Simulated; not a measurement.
# Settings compared: CrO2

Launch command:

```bash
dft run input.yaml --threads 1 --pin off --max-ram 2560MiB --backend cpu --events-out ev --progress --plain --runs-dir out
```

input.yaml:

```yaml
crystal:
  lattice:
    - [4.47075582, 0.0, 0.0]
    - [0.0, 4.47075582, 0.0]
    - [0.0, 0.0, 2.93885884]
  atoms:
    - { symbol: Cr, position: [0.0, 0.0, 0.0], spin: 1.9 }
    - { symbol: Cr, position: [0.5, 0.5, 0.5], spin: 1.9 }
    - { symbol: O, position: [0.304, 0.304, 0.0] }
    - { symbol: O, position: [0.696, 0.696, 0.0] }
    - { symbol: O, position: [0.804, 0.196, 0.5] }
    - { symbol: O, position: [0.196, 0.804, 0.5] }
kpoints:
  mp_grid: { grid: [4, 4, 6], shift: [0, 0, 0] }
magnetization:
  spin_polarized: true
scf:
  occupations: { method: fermi_dirac, width: 0.0145 }
hamiltonian:
  pseudopotentials: { kind: paw }
  xc: r2scan
basis:
  ecutwfc: 500
output:
  forces: true
  stress: true
  eigenvalues: true
relax:
  max_steps: 40
  cell: {}
```

Origin of the cell: a known structure type with other elements, at an estimated volume, so it need not be a known compound.

Output of this run (shortened):

```
Pseudopotentials: kind: paw
Pseudopotential: Cr, paw, valence charge 14, recommended cutoff 500 eV (meta_gga), Cr.paw
Pseudopotential: O, paw, valence charge 6, recommended cutoff 500 eV (meta_gga), O.paw
Functional definition: r2SCAN
  exchange = r2scan_x(k0 = k0, k1 = k1, a1 = a1)
  correlation = r2scan_c
Crystal: 6 atoms, lattice volume = 58.741 Å³
Basis set: ecut = 500 eV, 1495 PW (Γ), exchange–correlation on 144×144×96 points (64 copies of the dense FFT grid, shifted against one another)
Bands: 34, of which v1, the nominal top of the filled ones, is band 26 counted from 1 (25 counted from 0)
Symmetry: 16 space group operations
Space group: P42/mnm (ITA 136), of the structure as read, at distance tolerance 3.9e-5 Å
[… 9 lines left out …]
Initial density: superposition of atomic densities (chi_scale 0.1, normalization cell, long waves kept (reshape's long-wave potential 0.00 eV rms))
Starting moments: Σ|m| = 3.8 μB on 2 of 6 sites
Functional: x = r2scan, c = r2scan; τ floored in thin density (d = 2e-4 eV/Å³)
SCF iter   1: F=—  HF=-9041.500206 eV  Δρ=6.57e-2  dr2=3.64e0  dr2_τ=1.57e-1  dr2_m=6.99e-1  M=4.000 μB ∫|m|=4.249 μB
SCF iter   2: F=—  HF=-9041.979959 eV  Δρ=2.87e-2  dr2=1.25e0  dr2_τ=1.41e-2  dr2_m=3.11e-2  M=4.000 μB ∫|m|=4.423 μB  defer=110  κ⁻¹=1.0e0(r=1)
SCF iter   3: F=—  HF=-9042.171521 eV  Δρ=1.56e-2  dr2=2.57e-1  dr2_τ=7.65e-3  dr2_m=4.93e-3  M=4.000 μB ∫|m|=4.645 μB  defer=112  κ⁻¹=8.6e-2(r=2)
SCF iter   4: F=—  HF=-9042.363091 eV  Δρ=1.08e-2  dr2=6.57e-2  dr2_τ=3.77e-3  dr2_m=1.44e-2  M=4.000 μB ∫|m|=5.014 μB  defer=112
SCF iter   5: F=—  HF=-9042.369437 eV  Δρ=6.87e-3  dr2=4.17e-2  dr2_τ=1.70e-3  dr2_m=1.76e-3  M=4.000 μB ∫|m|=5.101 μB  defer=112  κ⁻¹=1.0e0(r=1)
[… 8 lines left out …]
SCF iter  14: F=—  HF=-9042.398188 eV  Δρ=1.81e-5  dr2=3.61e-7  dr2_τ=1.00e-8  dr2_m=1.16e-8  M=4.000 μB ∫|m|=5.227 μB  defer=108  κ⁻¹=9.1e-6(r=8)
SCF iter  15: F=—  HF=-9042.398190 eV  Δρ=1.00e-5  dr2=1.35e-7  dr2_τ=2.32e-9  dr2_m=3.80e-9  M=4.000 μB ∫|m|=5.227 μB  defer=108  κ⁻¹=2.5e-6(r=8)
SCF iter  16: F=—  HF=-9042.398190 eV  Δρ=5.63e-6  dr2=5.28e-8  dr2_τ=1.03e-9  dr2_m=6.26e-10  M=4.000 μB ∫|m|=5.227 μB  defer=108  κ⁻¹=5.2e-6(r=8)
SCF iter  17: F=—  HF=-9042.398190 eV  Δρ=2.81e-6  dr2=6.84e-9  dr2_τ=1.74e-10  dr2_m=3.17e-10  M=4.000 μB ∫|m|=5.227 μB  defer=108  κ⁻¹=3.9e-6(r=8)
SCF iter  18: F=-9042.398190 eV  HF=-9042.398190 eV  Δρ=4.47e-6  dr2=3.78e-8  dr2_τ=5.23e-10  dr2_m=9.72e-11  M=4.000 μB ∫|m|=5.227 μB
relax step   1: F+E_penalty+E_count = -9042.398190 eV  Δ(F+E_penalty+E_count) = +0.000e0 eV  max|allowed force component| = 5.873e-3 eV/Å  Δτ_max = 0.0000 Å  P = -8.939 GPa  Ω = 58.741 Å³  (1 […]
relax step   2: F+E_penalty+E_count = -9042.452682 eV  Δ(F+E_penalty+E_count) = -5.449e-2 eV  max|allowed force component| = 3.694e-2 eV/Å  Δτ_max = 0.0009 Å  P = -3.808 GPa  Ω = 57.414 Å³  e […]
relax step   3: F+E_penalty+E_count = -9042.465133 eV  Δ(F+E_penalty+E_count) = -1.245e-2 eV  max|allowed force component| = 2.514e-2 eV/Å  Δτ_max = 0.0036 Å  P = +0.377 GPa  Ω = 56.429 Å³  e […]
relax step   4: F+E_penalty+E_count = -9042.465291 eV  Δ(F+E_penalty+E_count) = -1.583e-4 eV  max|allowed force component| = 1.175e-3 eV/Å  Δτ_max = 0.0015 Å  P = +0.010 GPa  Ω = 56.493 Å³  e […]
relax step   5: F+E_penalty+E_count = -9042.465298 eV  Δ(F+E_penalty+E_count) = -6.463e-6 eV  max|allowed force component| = 4.538e-4 eV/Å  Δτ_max = 0.0000 Å  P = -0.001 GPa  Ω = 56.492 Å³  e […]
relax step   6: F+E_penalty+E_count = -9042.463129 eV  Δ(F+E_penalty+E_count) = +2.169e-3 eV  max|allowed force component| = 5.242e-4 eV/Å  Δτ_max = 0.0000 Å  P = +0.016 GPa  Ω = 56.492 Å³  stress off target by 2.30e-2 GPa […]
SCF 6 converged in 14 iterations: F = -9042.463129 eV  dr2 = 2.49e-11
basis re-selected at this cell: Δ(F+E_penalty+E_count) = +2.169e-3 eV, ΔP = +0.017 GPa vs the last step (what re-selecting the basis moved, of the pressure what is left beyond the Pulay corre […]
an SCF from antiferromagnetic starting moments (-2.18, 2.18, 0.00, 0.00, 0.00, 0.00 Bohr magnetons, atom by atom) was not made, so that it is not known whether that order lies lower: the deck […]
SCF converged after 14 iterations
Stability not checked: this state was not tested for a lower state beside it, because the mixer in use, unlike msr1, does not test its closes by its own steps (another_mixer; see scf.mixing.algorithm and scf.lower_state_search)
Magnetization: 4.0000 μB (28.0000 up, 24.0000 down)
Absolute magnetization: 5.0473 μB (∫|ρ↑−ρ↓|, with the PAW one-centre terms)
Spin contamination: 0.2041 ħ² per cell (⟨S²⟩ above its minimum at these occupations)
Per-site moments (μB) at R_I (Å): [(1.835159, 0.778874), (1.835159, 0.778874), (-0.112569, 0.778874), (-0.112569, 0.778874), (-0.112569, 0.778874), (-0.112569, 0.778874)]
Free energy (F): -9042.463129 eV
Harris-Foulkes:  -9042.463129 eV  (|F-HF|=1.82e-11)
Internal energy: -9042.460993 eV  (E = F + TS)
E sigma→0 (E₀):  -9042.462061 eV
Entropy (-TS):   -0.002136 eV (-0.356 meV/atom)
Fermi energy:    10.456655 eV
--- Per-component energies (eV) ---
  E_band       = -554.889773
  E_kinetic    = 1382.620139
  E_local      = -4392.479414  (includes V_loc(G=0)·N_el)
  E_nonlocal   = 343.775818
  E_hartree    = 1754.350665
  E_xc         = -566.889568
  E_vxc        = -819.110241  (∫ρ·V_xc dr)
  E_paw        = -3039.619073  (= ΣΔE_a)
  E_vpaw       = -629.963371  (= ΣTr[D̂ρ^β])
  E_aug_tail   = 0.004707  (compensation charges beyond the density's cutoff)
  E_vtau       = 51.561049  (kinetic-family band-sum trace: ∫τ·v_τ [+ j·A + Jᵃ·Aᵃ] dr)
  E_ewald      = -4523.551849
  E_core_change = -0.672418  (= ΣΔE_core)
  E_smearing   = -0.002136  (= −TS)
  Σ components = -9042.463129   (vs F -9042.463129, Δ=0.00e0)
--- Forces (eV/Å), atoms counted from 1 ---
  atom   1  Cr    -0.000000    -0.000000     0.000000
  atom   2  Cr    -0.000000    -0.000000     0.000000
  atom   3  O     -0.000524    -0.000524    -0.000000
  atom   4  O      0.000524     0.000524     0.000000
  atom   5  O     -0.000524     0.000524    -0.000000
  atom   6  O      0.000524    -0.000524     0.000000
  max |Σ_I F_I| component: 6.51e-19 eV/Å
--- Stress (GPa, compression-positive) ---
        0.012922       0.000000       0.000000
        0.000000       0.012922       0.000000
        0.000000       0.000000       0.023030
  P = ⅓ Tr σ = 0.0163 GPa (0.163 kbar)
--- Relaxed structure (5 steps of the walk, 5 accepted, 1 SCFs on fresh bases) ---
  F+E_penalty+E_count = -9042.463129 eV   max|allowed force component| = 5.242e-4 eV/Å   (the final SCF, on the basis selected at the relaxed cell)
  cell:  # Å, volume = 56.4920 Å³
    - [4.405659, 0.0, 0.0]
    - [0.0, 4.405659, 0.0]
    - [0.0, 0.0, 2.910485]
  atoms:
    - { symbol: Cr, position: [0.0, 0.0, 0.0] }
    - { symbol: Cr, position: [0.5, 0.5, 0.5] }
    - { symbol: O, position: [0.303052, 0.303052, 0.0] }
    - { symbol: O, position: [0.696948, 0.696948, 0.0] }
    - { symbol: O, position: [0.803052, 0.196948, 0.5] }
    - { symbol: O, position: [0.196948, 0.803052, 0.5] }
```

The same input was run again with these changes:

1. `scf.occupations.width` 0.0145 → default; `scf.occupations.method` fermi_dirac → tetrahedron
2. `scf.algorithm` default → density_mixing; `scf.lower_state_search` default → "off"
3. `hamiltonian.xc` r2scan → rpbe; `scf.eigensolver.kind` default → davidson; `basis.precision` default → f64; `scf.lower_state_search` default → standard
4. `scf.algorithm` default → density_mixing; `scf.convergence.dr2_threshold` default → 1.0e-09

```json
{"run": "base", "end": "converged", "SCF iterations": "68", "volume (Å³/atom)": "9.42", "max force component (eV/Å)": "0.001", "moment (μB)": "4.00", "ΔE(σ→0) (meV/atom)": "0"}
{"run": "1", "end": "converged", "SCF iterations": "85", "volume (Å³/atom)": "9.41", "max force component (eV/Å)": "0.001", "moment (μB)": "4.00", "ΔE(σ→0) (meV/atom)": "-0.89"}
{"run": "2", "end": "converged", "SCF iterations": "50", "volume (Å³/atom)": "9.42", "max force component (eV/Å)": "0.001", "moment (μB)": "4.00", "ΔE(σ→0) (meV/atom)": "0.00"}
{"run": "3", "end": "converged", "SCF iterations": "54", "volume (Å³/atom)": "9.88", "max force component (eV/Å)": "0.001", "moment (μB)": "4.00", "ΔE(σ→0) (meV/atom)": "–"}
{"run": "4", "end": "converged", "SCF iterations": "90", "volume (Å³/atom)": "9.42", "max force component (eV/Å)": "0.001", "moment (μB)": "4.00", "ΔE(σ→0) (meV/atom)": "0.00"}
```

Energies are compared only where functional, datasets, charge and starting cell are the same.

Caveats of the base run: one start, so the magnetic state may not be the lowest; the k mesh is coarse if the cell is a metal; the relaxation held the start's symmetry, so the end may be a saddle point.

Run 1: forces and stress under tetrahedra may miss the slope of the energy.
Run 3: forces of this functional can be a tenth off on datasets made under PBE; the end state was compared with a single point and may differ.

The base run took 2 min on 1 thread of Intel(R) Xeon(R) Platinum 8259CL CPU @ 2.50GHz (Skylake/Cascade Lake), on a shared host, peak memory 0.62 GiB, from the program's own first density.
